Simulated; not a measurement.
All numbers below come from an electronic-structure code, DFT PBE, scalar-relativistic, plane waves, PAW. All cells share a 420 eV cutoff and Γ-centred k meshes spaced about 0.3 Å⁻¹ or finer (0.25 for metals, 2π included). No spin polarisation.

Relaxed structures of TaW2N4, with energies over the first row. Coordination counts N atoms around Ta and W (those within 1.25 times the shortest such distance or 1.15 times the sum of covalent radii, 1.27 where that leaves under three; a plus sign parts nearer from farther groups).

```tsv
#	form	sites	V (Å³/atom)	coordination	ΔE (meV/atom)
1	I4/mmm	Ta 2a; W 4d; N 4e, 4c	10.8	Ta 6, W 6	0
2	Cmmm	Ta 2a; W 4f; N 4h, 4i	11.0	Ta 6, W 6	49
3	spinel type, Fd-3m	Ta 8a; W 16d; N 32e	11.7	Ta 4, W 6	71
4	P2/m	Ta 1c; W 1e, 1a; N 2m, 2n	11.4	Ta 6, W 6	74
5	P6_3/mmc	Ta 2b; W 4f; N 4f, 4f	12.2	Ta 6, W 3+3	116
```

A further structure, relaxed alike:

```yaml
crystal:
  lattice:
    - [5.64401, -1.49306, 0.00000]
    - [5.64401, 1.49306, 0.00000]
    - [-2.05554, 0.00000, 4.68070]
  atoms:
    - { symbol: Ta, position: [0.00000, 0.00000, 0.00000] }
    - { symbol: W, position: [0.72989, 0.72989, 0.69254] }
    - { symbol: W, position: [0.27011, 0.27011, 0.30746] }
    - { symbol: N, position: [0.11304, 0.11304, 0.43964] }
    - { symbol: N, position: [0.88696, 0.88696, 0.56036] }
    - { symbol: N, position: [0.36313, 0.36313, 0.00661] }
    - { symbol: N, position: [0.63687, 0.63687, 0.99339] }
```

Problem. Where does it fall in the ranking, and at what energy?

Solution. It is the lowest, 23 meV/atom below row 1, with space group C2/m (No. 12) and 11.3 Å³/atom. Counting N atoms around Ta and W, this cell and row 1 both have Ta 6, W 6. Ta has 6 N at 2.09–2.16 Å, 2 W at 2.81 Å and 2 Ta at 2.99 Å; around W lie 6 N at 2.07–2.26 Å, 2 W at 2.65 Å and 1 Ta at 2.81 Å; N on its first site has 3 W at 2.07–2.14 Å and 1 Ta at 2.09 Å; N on its second site has 2 Ta at 2.16 Å and 3 W at 2.18–2.26 Å.

The k mesh leaves some 4 meV/atom of noise in the energy of each metallic cell. Spin–orbit coupling, which can matter for Ta and W, is left out. Trial moments fell under 0.15 μB along the way in C2/m, I4/mmm, Cmmm, Fd-3m, P2/m and P6_3/mmc; another start might hold them. With atoms moved at random, row 1 (by 36 meV/atom) fell into a lower structure. Row 2, row 3, row 4, row 5 and the further cell had no clear such test and can be saddle points. Some types were kept out of the candidates beforehand, so the set may lack a known form.

Wall-clock times with 7 to 14 atoms in the input, where recorded: PBE single point (12 runs), 17 to 26 s each; PBE cell relaxation (6 runs), 72 s to 5.8 min each. They ran on one thread of Intel Xeon Platinum 8259CL (Skylake/Cascade Lake). Launch command: `dft run input.yaml --threads 1 --pin off --max-ram 2560MiB --backend cpu --events-out ev --progress --plain --runs-dir out`. The times give a sense of scale, and aren't a controlled comparison. The hosts were shared with other jobs. The program was a development build.
